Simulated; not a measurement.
Computed with DFT PBE, scalar-relativistic, plane waves, PAW. Settings: cutoff 420 eV, Γ-centred meshes spaced at most about 0.3 Å⁻¹, and about 0.25 Å⁻¹ or finer for metals (2π included), Gaussian smearing. No spin polarisation.

Energies over the elements count from the elements' standard structures at the same level (F₂ as a molecule), with no fitted energy shifts.

These are static total energies at zero pressure. Only the structures computed here compete, so a lower one can exist. Spin–orbit coupling, which can matter for Hf, is left out. The cell is a metal run without spin; a magnetic state may lie lower.

A search for Hf3Si2F gave 4 distinct relaxed structures. Coordination counts Hf or Si atoms around F (for each partner element, those within 1.25 times its shortest distance or 1.15 times the sum of covalent radii, where it is the nearest in units of that sum or under 1.3; the shortest distance is added where it is long for a bond). Cells relaxed within their symmetry can be saddle points.

Task: Which structure of Hf3Si2F came out lowest?

Result: The one with space group P-6m2 (No. 187), reached from: La2Al3Ge type (P-6m2). It has a = 4.541 Å, c = 5.790 Å, 17.2 Å³/atom, no gap on the mesh. Around Hf on its first site lie 3 Hf at 2.62 Å, 2 F at 2.90 Å and 6 Si at 2.92 Å; Hf on its second site is surrounded by 3 F at 2.62 Å, 2 Hf at 2.90 Å and 6 Si at 3.08 Å; Si has 1 Si at 2.55 Å, 9 Hf at 2.92–3.08 Å, 3 F at 3.08 Å and 1 Si at 3.24 Å; F has 3 Hf at 2.62 Å, 2 Hf at 2.90 Å and 6 Si at 3.08 Å; 1 more site not described. Its energy over the elements is −0.41 eV/atom. It lies below the elements, which doesn't yet make it stable against other compounds or structures. An observed structure of this formula, if there is one, may be missing.

```yaml
crystal:
  lattice:
    - [4.54111, 0.00000, 0.00000]
    - [-2.27055, 3.93271, 0.00000]
    - [0.00000, 0.00000, 5.79006]
  atoms:
    - { symbol: Hf, position: [0.00000, 0.00000, 0.50000] }
    - { symbol: Hf, position: [0.33333, 0.66667, 0.00000] }
    - { symbol: Hf, position: [0.33333, 0.66667, 0.50000] }
    - { symbol: Si, position: [0.66667, 0.33333, 0.27948] }
    - { symbol: Si, position: [0.66667, 0.33333, 0.72052] }
    - { symbol: F, position: [0.00000, 0.00000, 0.00000] }
```

Task: How much higher is the P6/mmm structure with 26.5 Å³/atom and coordination F 2 (reached from: random cell)?

Result: 0.53 eV/atom. It has no gap on its mesh. It holds Si–Si pairs (shortest 2.49 Å).

Task: How much higher is the P6/mmm structure with 23.0 Å³/atom and coordination F 12 from 3.8 Å (reached from: LaB2Rh3 type (P6/mmm))?

Result: 0.30 eV/atom. It has no gap on its mesh.

Some structure types and database cells were kept out of the candidates from the start, so a known form may be missing.
